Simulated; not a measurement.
**Relaxation: K2PtBr6**

The command:

```bash
dft run input.yaml --threads 2 --pin off --max-ram 3584MiB --backend cpu --events-out ev --progress --plain --runs-dir out
```

The input file (plane waves):

```yaml
crystal:
  lattice:
    - [0.0, 5.060617, 5.060617]
    - [5.060617, 0.0, 5.060617]
    - [5.060617, 5.060617, 0.0]
  atoms:
    - { symbol: K, position: [0.25, 0.25, 0.25] }
    - { symbol: K, position: [0.75, 0.75, 0.75] }
    - { symbol: Pt, position: [0.0, 0.0, 0.0] }
    - { symbol: Br, position: [0.76, 0.24, 0.24] }
    - { symbol: Br, position: [0.24, 0.76, 0.24] }
    - { symbol: Br, position: [0.24, 0.76, 0.76] }
    - { symbol: Br, position: [0.76, 0.24, 0.76] }
    - { symbol: Br, position: [0.24, 0.24, 0.76] }
    - { symbol: Br, position: [0.76, 0.76, 0.24] }
  symmetry: { tolerance: 0.0003 }
kpoints:
  mp_grid: { grid: [5, 5, 5], shift: [0, 0, 0] }
magnetization:
  spin_polarized: false
scf:
  occupations: { method: fermi_dirac }
  lower_state_search: "off"
hamiltonian:
  pseudopotentials: { kind: paw }
  xc: r2scan
basis:
  ecutwfc: 500
  fft_grid_basis: typed
relax:
  max_steps: 80
  cell: { p_target: 0.0 }
  f_tol: 0.03
output:
  forces: true
  stress: true
  eigenvalues: true
  bader: true
  populations: true
  elf: true
  write_potential: true
  volumetric_format: npy
  dos:
    e_range: [-12, 8]
    de: 0.05
    projected: { site_lists: { Br: [Br], K: [K], Pt: [Pt] } }
checkpoint:
  read: saved_state
```

Origin of the cell: a known structure type with other elements, at an estimated volume, so it need not be a known compound.

The smearing width isn't typed, so it takes its default of 0.1 eV.

The saved state is a converged single point of the same cell.

Output (shortened):

```
SCF iter   1: F=-32389.147159 eV  HF=-32389.146191 eV  Δρ=6.46e-4  dr2=1.06e-3  dr2_τ=3.92e-4
SCF iter   2: F=-32389.147821 eV  HF=-32389.147698 eV  Δρ=3.58e-4  dr2=1.70e-4  dr2_τ=1.23e-4
SCF iter   3: F=-32389.147771 eV  HF=-32389.147735 eV  Δρ=1.69e-4  dr2=4.92e-5  dr2_τ=3.00e-5
SCF iter   4: F=-32389.147790 eV  HF=-32389.147789 eV  Δρ=3.56e-5  dr2=4.80e-6  dr2_τ=5.37e-7
SCF iter   5: F=-32389.147791 eV  HF=-32389.147791 eV  Δρ=1.05e-5  dr2=3.21e-7  dr2_τ=9.34e-8
SCF iter   6: F=-32389.147791 eV  HF=-32389.147791 eV  Δρ=3.06e-6  dr2=6.81e-9  dr2_τ=9.24e-9
relax step   1: F+E_penalty+E_count = -32389.147791 eV  Δ(F+E_penalty+E_count) = +0.000e0 eV  max|allowed force component| = 6.634e-1 eV/Å  Δτ_max = 0.0000 Å  P = +3.116 GPa  Ω = 259.203 Å³ […]
relax step   2: F+E_penalty+E_count = -32389.269158 eV  Δ(F+E_penalty+E_count) = -1.214e-1 eV  max|allowed force component| = 3.951e-1 eV/Å  Δτ_max = 0.0384 Å  P = -0.552 GPa  Ω = 273.129 Å³ […]
relax step   3: F+E_penalty+E_count = -32389.309934 eV  Δ(F+E_penalty+E_count) = -4.078e-2 eV  max|allowed force component| = 1.933e-2 eV/Å  Δτ_max = 0.0555 Å  P = -0.145 GPa  Ω = 282.828 Å³ […]
relax step   4: F+E_penalty+E_count = -32389.312580 eV  Δ(F+E_penalty+E_count) = -2.645e-3 eV  max|allowed force component| = 3.907e-3 eV/Å  Δτ_max = 0.0091 Å  P = -0.041 GPa  Ω = 279.808 Å³ […]
relax step   5: F+E_penalty+E_count = -32389.315939 eV  Δ(F+E_penalty+E_count) = -3.360e-3 eV  max|allowed force component| = 4.002e-3 eV/Å  Δτ_max = 0.0000 Å  P = -0.038 GPa  Ω = 279.808 Å³  stress off target by 3.80e-2 GPa […]
SCF 5 converged in 6 iterations: F = -32389.315939 eV  dr2 = 4.10e-11
basis re-selected at this cell: Δ(F+E_penalty+E_count) = -3.360e-3 eV, ΔP = +0.003 GPa vs the last step (what re-selecting the basis moved, of the pressure what is left beyond the Pulay corre […]
SCF converged after 6 iterations
Free energy (F): -32389.315939 eV
Harris-Foulkes:  -32389.315939 eV  (|F-HF|=3.64e-11)
Internal energy: -32389.315451 eV  (E = F + TS)
E sigma→0 (E₀):  -32389.315695 eV
Entropy (-TS):   -0.000488 eV (-0.054 meV/atom)
Fermi energy:    3.595247 eV
--- Per-component energies (eV) ---
  E_band       = -830.042592
  E_kinetic    = 1945.533687
  E_local      = -6441.609225  (includes V_loc(G=0)·N_el)
  E_nonlocal   = 645.428217
  E_hartree    = 2374.039392
  E_xc         = -2020.819497
  E_vxc        = -1395.000551  (∫ρ·V_xc dr)
  E_paw        = -24676.485313  (= ΣΔE_a)
  E_vpaw       = -411.036705  (= ΣTr[D̂ρ^β])
  E_aug_tail   = 0.000151  (compensation charges beyond the density's cutoff)
  E_vtau       = 78.563102  (kinetic-family band-sum trace: ∫τ·v_τ [+ j·A + Jᵃ·Aᵃ] dr)
  E_ewald      = -4213.829838
  E_core_change = -1.573027  (= ΣΔE_core)
  E_smearing   = -0.000488  (= −TS)
  Σ components = -32389.315939   (vs F -32389.315939, Δ=0.00e0)
--- Forces (eV/Å), atoms counted from 1 ---
  atom   1  K     -0.000000    -0.000000     0.000000
  atom   2  K      0.000000     0.000000    -0.000000
  atom   3  Pt     0.000000    -0.000000    -0.000000
  atom   4  Br    -0.004002    -0.000000     0.000000
  atom   5  Br     0.000000    -0.004002     0.000000
  atom   6  Br     0.004002     0.000000    -0.000000
  atom   7  Br    -0.000000     0.004002    -0.000000
  atom   8  Br     0.000000     0.000000    -0.004002
  atom   9  Br    -0.000000    -0.000000     0.004002
  max |Σ_I F_I| component: 1.85e-17 eV/Å
--- Stress (GPa, compression-positive) ---
       -0.037973      -0.000000      -0.000000
       -0.000000      -0.037973      -0.000000
       -0.000000      -0.000000      -0.037973
  P = ⅓ Tr σ = -0.0380 GPa (-0.380 kbar)
--- Relaxed structure (4 steps of the walk, 4 accepted, 1 SCFs on fresh bases) ---
  F+E_penalty+E_count = -32389.315939 eV   max|allowed force component| = 4.002e-3 eV/Å   (the final SCF, on the basis selected at the relaxed cell)
  cell:  # Å, volume = 279.8085 Å³
    - [0.0, 5.191310, 5.191310]
    - [5.191310, 0.0, 5.191310]
    - [5.191310, 5.191310, 0.0]
  atoms:
    - { symbol: K, position: [0.250000, 0.250000, 0.250000] }
    - { symbol: K, position: [0.750000, 0.750000, 0.750000] }
    - { symbol: Pt, position: [7.236e-19, 3.808e-19, -4.189e-19] }
    - { symbol: Br, position: [0.760788, 0.239212, 0.239212] }
    - { symbol: Br, position: [0.239212, 0.760788, 0.239212] }
    - { symbol: Br, position: [0.239212, 0.760788, 0.760788] }
    - { symbol: Br, position: [0.760788, 0.239212, 0.760788] }
    - { symbol: Br, position: [0.239212, 0.239212, 0.760788] }
    - { symbol: Br, position: [0.760788, 0.760788, 0.239212] }
--- Löwdin populations: 9 sites ---
  site symbol       q [e]
     0      K      8.3010
     1      K      8.3010
     2     Pt     17.2334
     3     Br      7.3103
     4     Br      7.3103
     5     Br      7.3103
     6     Br      7.3103
     7     Br      7.3103
     8     Br      7.3103
  spilling = 0.003879 (of n_electrons = 78.000000)
--- Bader charges: 9 sites ---
  site symbol  charge [e]  shift [e]
     0      K      0.8854     0.0000
     1      K      0.8854     0.0000
     2     Pt      0.6689     0.0104
     3     Br     -0.4066     0.0017
     4     Br     -0.4066     0.0017
     5     Br     -0.4066     0.0017
     6     Br     -0.4066     0.0017
     7     Br     -0.4066     0.0017
     8     Br     -0.4066     0.0017
  estimated error of the sums over rays = 1.4e-4 e
```

Before:

Space group Fm-3m (No. 225); the run's cell has a = 7.157 Å, b = 7.157 Å, c = 7.157 Å, α = 60.00°, β = 60.00°, γ = 60.00°. Shortest distances: Br–Pt 2.43 Å, Br–Br 3.44 Å, Br–K 3.58 Å.

After:

Space group Fm-3m (No. 225); the run's cell has a = 7.342 Å, b = 7.342 Å, c = 7.342 Å, α = 60.00°, β = 60.00°, γ = 60.00°. Shortest distances: Br–Pt 2.48 Å, Br–Br 3.51 Å.

| Property | Result |
| --- | --- |
| Free energy lowered by | 18.7 meV/atom |
| Volume change | 7.95 % |
| Final pressure | -0.04 GPa |
| Relaxation steps listed | 5 |
| Formation energy (elements under the same functional, gases as molecules, uncorrected) | -1.157 eV/atom |

Caveats: no spin-orbit coupling, though heavy elements are present; the relaxation held the start's symmetry, so the end may be a saddle point.

It ran for 96 s on 2 threads of Arm Neoverse V1 (shared host), peak memory 1.3 GiB, from a saved density.
